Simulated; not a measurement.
Method: DFT PBE, scalar-relativistic, plane waves, PAW. All cells share a 420 eV cutoff and Γ-centred k meshes spaced about 0.3 Å⁻¹ or finer (0.25 for metals, 2π included). No spin polarisation.

All energies are static (0 K, no zero-point motion).

Compare these two cells of ScGa₂As₃, each relaxed at this level.

A.

```
Sc Ga As
1.0
     3.84319    0.00000    0.00000
    -1.92159    3.32830    0.00000
     0.00000    0.00000    9.42645
Sc Ga As
1 2 3
Direct
  0.00000 0.00000 0.00000
  0.66667 0.33333 0.66667
  0.33333 0.66667 0.33333
  0.33333 0.66667 0.82590
  0.66667 0.33333 0.17410
  0.00000 0.00000 0.50000
```

B.

```
Sc Ga As
1.0
    -1.90628    2.76976    5.77179
     1.90628   -2.76976    5.77179
     1.90628    2.76976   -5.77179
Sc Ga As
1 2 3
Cartesian
  0.0000 0.0000 0.0000
  0.0000 0.0000 7.6942
  0.0000 0.0000 3.8494
  0.0000 2.7698 3.7740
  1.9063 0.0000 1.9978
  0.0000 2.7698 0.0000
```

Task: Which placement of the atoms is lower in energy, and by how much?

Result: A is lower, by 27 meV/atom. The two share one framework of sites and differ in which element sits where. A has Sc and Ga ordered on rock salt sites, space group P-3m1 (No. 164), 20.1 Å³/atom and no gap on its mesh; B has Sc and Ga ordered on rock salt sites, space group Immm (No. 71), 20.3 Å³/atom and no gap. Counting As atoms around Ga and Sc (those within 1.25 times the shortest such distance or 1.15 times the sum of covalent radii), A and B both have Sc 6, Ga 6. Both come from trial cells of a structure search, whose lowest cell (Cmc2_1, 25.4 Å³/atom) lies 105 meV/atom below the lower of the two.

For metals, differences of a few meV/atom aren't resolved. Trial moments fell under 0.15 μB along the way in P-3m1 and Immm; another start might hold them. Cells relaxed within their symmetry can be saddle points.

Wall times, where recorded: PBE single point (2 runs, 6 atoms), 14 to 41 s each; PBE cell relaxation (3 runs, 6 to 12 atoms), 88 s to 6.1 min each. They ran on one thread of Intel Xeon Platinum 8488C (Sapphire Rapids). Launch command: `dft run input.yaml --threads 1 --pin off --max-ram 2560MiB --backend cpu --events-out ev --progress --plain --runs-dir out`. Each time covers all that its run computed. The hosts were shared with other jobs. The program was a development build.
